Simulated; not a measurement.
All numbers below come from DFT PBE, scalar-relativistic, plane waves, PAW. Settings: cutoff 420 eV, Γ-centred meshes spaced at most about 0.3 Å⁻¹, and about 0.25 Å⁻¹ or finer for metals (2π included), Gaussian smearing. No spin polarisation.

All energies are static (0 K, no zero-point motion).

Question: Order these relaxed structures of Sr2Pb3WC2 by energy, lowest first, with the energy over the lowest of them.
1.

```xyz
8
Lattice="5.3518 0.0000 0.0000 -2.6759 4.6348 0.0000 0.0000 0.0000 8.3027" Properties=species:S:1:pos:R:3 pbc="T T T"
Sr    0.0000    3.0899    2.8128
Sr    2.6759    1.5449    2.8128
Pb    0.0000    3.0899    6.0688
Pb    2.6759    1.5449    6.0688
Pb    0.0000    0.0000    7.9285
W     0.0000    0.0000    5.0435
C     0.0000    0.0000    1.7872
C     0.0000    0.0000    3.1442
```

2.

```xyz
8
Lattice="6.4995 0.0000 0.0000 -3.2497 5.6287 0.0000 0.0000 0.0000 5.5592" Properties=species:S:1:pos:R:3 pbc="T T T"
Sr    0.0000    3.7525    2.7796
Sr    3.2497    1.8762    2.7796
Pb    3.2497    0.0000    0.0000
Pb   -1.6249    2.8144    0.0000
Pb    1.6249    2.8144    0.0000
W     0.0000    0.0000    0.0000
C     0.0000    0.0000    3.4375
C     0.0000    0.0000    2.1216
```

3.

```xyz
8
Lattice="6.7434 0.0000 0.0000 -3.3717 5.8399 0.0000 0.0000 0.0000 5.5151" Properties=species:S:1:pos:R:3 pbc="T T T"
Sr    0.0000    3.8933    2.7575
Sr    3.3717    1.9466    2.7575
Pb    2.8941    0.0000    0.0000
Pb   -1.4471    2.5064    0.0000
Pb    1.9246    3.3335    0.0000
W     0.0000    0.0000    0.0000
C     0.0000    0.0000    3.4079
C     0.0000    0.0000    2.1071
```

Answer: 3 (0 meV/atom), 2 (14 meV/atom), 1 (177 meV/atom). Forms: cell 3 P-62m; cell 2 P6/mmm; cell 1 P6mm. Counting Pb, Sr or W atoms around C (for each partner element, those within 1.25 times its shortest distance or 1.15 times the sum of covalent radii, where it is the nearest in units of that sum or under 1.3; a plus sign parts groups by distance over the sum of covalent radii): cell 3 has C 1; cell 2 has C 1; cell 1 has C 1+6. Cell 3 holds C–C pairs (shortest 1.30 Å); cell 2 holds C–C pairs (shortest 1.32 Å); cell 1 holds C–C pairs (shortest 1.36 Å). All come from invented guesses. The lowest form computed isn't among them: it has space group Pm (No. 6), 27.1 Å³/atom and lies 0.38 eV/atom below the best shown. Even the lowest of the cells shown lies +0.50 eV/atom against the elements.

The k mesh leaves some 4 meV/atom of noise in the energy of each metallic cell. Spin–orbit coupling, which can matter for Pb and W, is left out. Cells relaxed within their symmetry can be saddle points. Some structure types and database cells were kept out of the candidates from the start, so a known form may be missing.
